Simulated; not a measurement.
# Is this AlGa2N3 stable against decomposition?

All numbers below come from DFT PBE, scalar-relativistic, plane waves, PAW. All cells share a 420 eV cutoff and Γ-centred k meshes spaced at most about 0.3 Å⁻¹ (2π included). No spin polarisation.

Formation energies are uncorrected and refer to the elements' standard structures at the same level (N₂ as a molecule).

Temperature and zero-point effects are left out.

The competitors are the elements and 7 reference phases of this chemical system (from databases or known types: Al2GaN3, Al3Ga, Al3GaN4, AlGa3N4, AlGaN2, AlN, GaN), relaxed at the same level; other known phases may be missing.

The candidate was reached from: Al and Ga ordered on zinc blende sites.

```
CELL_PARAMETERS angstrom
-1.59232 1.59232 6.73581
1.59232 -1.59232 6.73581
1.59232 1.59232 -6.73581
ATOMIC_POSITIONS crystal
Al 0.50000 0.50000 0.00000
Ga 0.83539 0.83539 0.00000
Ga 0.16461 0.16461 0.00000
N 0.42152 0.92152 0.50000
N 0.07848 0.57848 0.50000
N 0.75000 0.25000 0.50000
```

**Question.** Is it stable, and against what?

**Answer.** Not stable. Its formation energy is -0.738 eV/atom. The lowest competing mixture at this composition is this:

```json
{"phase": "AlN", "space group": "P6_3mc (No. 186)", "source": "COD", "share of atoms": "0.3333", "ΔE_f (eV/atom)": "-1.368"}
{"phase": "GaN", "space group": "P6_3mc (No. 186)", "source": "Materials Project", "share of atoms": "0.6667", "ΔE_f (eV/atom)": "-0.443"}
```

The mixture lies at -0.751 eV/atom, and the candidate lies 13 meV/atom above it. The candidate matches no cell in the subsets of the Crystallography Open Database and the Materials Project at hand. Such a margin is small enough for a metastable phase. Whether it is a true minimum wasn't tested by phonons.
